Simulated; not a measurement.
Sr2TeS, ordered on the rocksalt lattice (R-3m) with 4 atoms a cell, relaxed with r2SCAN, was run in a plane-wave code under altered settings. All numbers are computed, without spin polarisation but where a row says otherwise.

```
CELL_PARAMETERS angstrom
2.24653 1.29703 7.40094
-2.24653 1.29703 7.40094
0.00000 -2.59407 7.40094
ATOMIC_POSITIONS crystal
S 0.00000 0.00000 0.00000
Te 0.50000 0.50000 0.50000
Sr 0.25778 0.25778 0.25778
Sr 0.74222 0.74222 0.74222
```

The base run's other keys:
```yaml
kpoints:
  mp_grid: { grid: [4, 4, 4] }
hamiltonian:
  xc: pbe
scf:
  occupations: { method: fixed }
  n_extra_bands: 5
```

It takes 6 iterations with 2503 plane waves at 420 eV and 13 k points, and leaves a mean stress of +0.29 GPa. The gap over this mesh is 1.694 eV. It ran on 4 threads of Arm Neoverse V1, on a shared host.

Outcomes, with energy and stress as changes against the base:
```csv
setting,outcome,ΔF (meV/atom),Δ mean stress (GPa),gap on the mesh (eV),iterations,wall time
scf.convergence.dr2_threshold: 0.01,"converged, warned",0.0,0.0,1.694,6,1.6 s
scf.occupations: gaussian 0.001,converged,0.0,0.00,1.694,6,2.1 s
hamiltonian.dispersion: d3bj,converged,-317,-1.64,1.694,6,2.4 s
accuracy: high,converged,0.0,0.00,1.694,8,2.4 s
scf.occupations: methfessel_paxton 0.001,converged,0.0,0.00,1.694,6,1.8 s
basis.ecutwfc: 750,converged,-0.3,0.00,1.694,6,3.3 s
scf.occupations: fermi_dirac 0.05,converged,0.0,0.00,1.694,6,2.3 s
basis.ecutwfc: 200,"converged, warned",+2107,-0.04,1.753,7,1.1 s
scf.n_extra_bands: 5000,refused,–,–,–,–,0.12 s
basis.ecutwfc: 900,converged,-0.4,0.00,1.694,6,3.6 s
"kpoints.mp_grid.grid: [2, 2, 2]",converged,+119,+0.86,1.639,7,1.3 s
magnetization.initial_magnetization: 6.0,refused,–,–,–,–,0.2 s
hamiltonian.xc: r2scan (cutoff then 500 eV),converged,–,-0.25,2.068,7,4.9 s
hamiltonian.xc: lda,converged,–,-3.32,1.541,6,1.7 s
```
A dash marks a value that wasn't obtained or can't be compared. Stress is positive in compression. The base took 1.8 s.

- scf.convergence.dr2_threshold: 0.01. It converges in 6 iterations, as the base does. Even so loose a threshold leaves the results unchanged here, which can't be counted on. Warned: force scf threshold loose, stress scf threshold loose.
- hamiltonian.dispersion: d3bj. The free energy moves by -317 meV an atom, the mean stress by -1.64 GPa and the gap on the mesh by 0.000 eV (to 1.694). A pairwise correction adds to energy, forces and stress and leaves the bands alone.
- basis.ecutwfc: 200. 821 plane waves in place of 2503. The free energy moves by +2107 meV an atom, the mean stress by -0.04 GPa and the gap on the mesh by +0.059 eV (to 1.753). The basis is too small: these are errors of the cutoff. Warned: cutoff below recommended.
- scf.n_extra_bands: 5000. It is rejected at once. Error: inconsistent input (scf.n_extra_bands, basis.ecutwfc, kpoints): n_bands = 5021 exceeds the smallest per-k basis n_pw = 2503 (k-point 0, counted from 0 among those solved) — raise basis.ecutwfc or lower scf.n_extra_bands
- kpoints.mp_grid.grid: [2, 2, 2]. The free energy moves by +119 meV an atom, the mean stress by +0.86 GPa and the gap on the mesh by -0.055 eV (to 1.639). The mesh is too coarse.
- magnetization.initial_magnetization: 6.0. The program doesn't start. Error: inconsistent input (scf.occupations.method, magnetization): a σ = 0 step fill (method: fixed, or a smearing width below the step floor) with no hard lock on the total moment puts the same N_el/2 bands in each spin channel, which gives a total moment of zero, but the starting moments sum to +6.0000 μB […]
- hamiltonian.xc: lda. The mean stress moves by -3.32 GPa and the gap on the mesh by -0.153 eV (to 1.541). It's another functional on the same cell, so totals aren't comparable.

Within 1 meV an atom, 0.1 GPa and 0.005 eV of the base stay: scf.convergence.dr2_threshold: 0.01; scf.occupations: gaussian 0.001; accuracy: high; scf.occupations: methfessel_paxton 0.001; basis.ecutwfc: 750; scf.occupations: fermi_dirac 0.05; basis.ecutwfc: 900.

No spin-orbit coupling is included; it can move band edges with weight on the heavy atoms by tenths of an eV.
